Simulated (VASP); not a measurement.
# From VASP inputs to the unnamed code: CaF₂ (strained fluorite)

INCAR

```
ALGO = Normal
PREC = Accurate
LREAL = .FALSE.
NSW = 0
EDIFF = 1E-7
METAGGA = R2SCAN
ENCUT = 520
SIGMA = 0.01
NBANDS = 19
IBRION = -1
LWAVE = .FALSE.
NELM = 120
LCHARG = .FALSE.
ISIF = 2
ISMEAR = 0
LASPH = .TRUE.
```

KPOINTS

```
KPOINTS created by Atomic Simulation Environment
0
Gamma
8 8 8
0 0 0
```

KPOINTS_OPT

```
special points
7
Reciprocal
0.0000000000 0.0000000000 0.0000000000 1
0.5000000000 0.0000000000 0.5000000000 1
0.6250000000 0.2500000000 0.6250000000 1
0.3750000000 0.3750000000 0.7500000000 1
0.5000000000 0.5000000000 0.5000000000 1
0.5000000000 0.2500000000 0.7500000000 1
0.0000000000 0.5000000000 0.5000000000 1
```

POSCAR

```
Ca F
 1.0000000000000000
     0.0000000000000000    2.6108092543999999    2.6108092543999999
     2.6108092543999999    0.0000000000000000    2.6108092543999999
     2.6108092543999999    2.6108092543999999    0.0000000000000000
 Ca  F
   1   2
Cartesian
  0.0000000000000000  0.0000000000000000  0.0000000000000000
  1.3054046271999999  1.3054046271999999  1.3054046271999999
  3.9162138816000005  3.9162138816000005  3.9162138816000005
```

VASP ran with the recommended PBE PAW datasets (24 valence electrons in the cell).

Question: Translate these files to an unnamed-code input.

Answer: 

```yaml
crystal:
  lattice:
    - [0.0, 2.6108092544, 2.6108092544]
    - [2.6108092544, 0.0, 2.6108092544]
    - [2.6108092544, 2.6108092544, 0.0]
  atoms:
    - { symbol: Ca, position: [0.0, 0.0, 0.0] }
    - { symbol: F, position: [0.25, 0.25, 0.25] }
    - { symbol: F, position: [0.75, 0.75, 0.75] }
kpoints:
  mp_grid: { grid: [8, 8, 8] }
  band_path:
    path:
      - [0.0, 0.0, 0.0]
      - [0.5, 0.0, 0.5]
      - [0.625, 0.25, 0.625]
      - [0.375, 0.375, 0.75]
      - [0.5, 0.5, 0.5]
      - [0.5, 0.25, 0.75]
      - [0.0, 0.5, 0.5]
    npoints: 1
hamiltonian:
  xc: r2scan
scf:
  occupations: { method: fixed }
  n_extra_bands: 4
output:
  forces: true
  stress: true
  eigenvalues: true
```

Other inputs would serve too.

|  | VASP | unnamed code |
| --- | --- | --- |
| gap between bands v and c | 8.78 eV | 8.80 eV |
| least direct gap | 9.06 eV | 9.08 eV |
| pressure | 15.7 GPa | 14.4 GPa |

Each program uses its own PAW datasets. VASP's cell holds 24 valence electrons and the unnamed code's 24. The unnamed code's stress includes a Pulay correction; VASP's doesn't.

The r2SCAN single point behind this (3 atoms in its input) needed 41 s (wall time) on one MPI rank of Intel Xeon 6975P-C. Command: `mpirun -np 1 vasp_std`. The host was shared, so the time is rough.
